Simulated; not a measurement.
# BaFeO₃, a known structure type with other elements, at an estimated volume

```
Fe Ba O
1.0
     3.88417    0.00000    0.00000
     0.00000    3.88417    0.00000
     0.00000    0.00000    3.88417
Fe Ba O
1 1 3
Direct
  0.00000 0.00000 0.00000
  0.50000 0.50000 0.50000
  0.50000 0.00000 0.00000
  0.00000 0.50000 0.00000
  0.00000 0.00000 0.50000
```

Level: PBE, spin-orbit coupling; 420 eV; 6×6×6 Γ-centred mesh; cold occupations (width 0.0262 eV); the program, fixed geometry.

Magnetic state (reached from a saved solution, and it need not be the lowest): Fe1 along (0.00, 0.00, 1.00).

Task: How is the charge shared?

Result: Bader charges in e: Ba +1.54, Fe +1.71, O -1.08. In the mean Fe gives up most and O takes most.

Task: What happens at the Fermi level?

Result: It is a metal, with about 1.9 states/eV a cell as the mean within 0.25 eV of the Fermi level, mostly Fe d (56 %) and O p (40 %).

Task: Is it stable against the elements?

Result: -1.89 eV an atom against the elements' usual phases (free molecules for gases, crystals otherwise, with no correction for O₂ or N₂), so it is bound against them; other compounds may still compete. Relaxing would lower it.

Task: What does the stress say?

Result: The pressure is 7.7 GPa (compression positive), so with the atoms held at these fractions the cell would first expand.

Origin: a known structure type with other elements, at an estimated volume, so it need not be a known compound. Caveats: semilocal functionals often miss the gap of such magnets; the SCF threshold is loose for a stress.

The run behind this (5 atoms in its input) took 92 s of wall time on 2 threads (processor not recorded). The program was a development build.
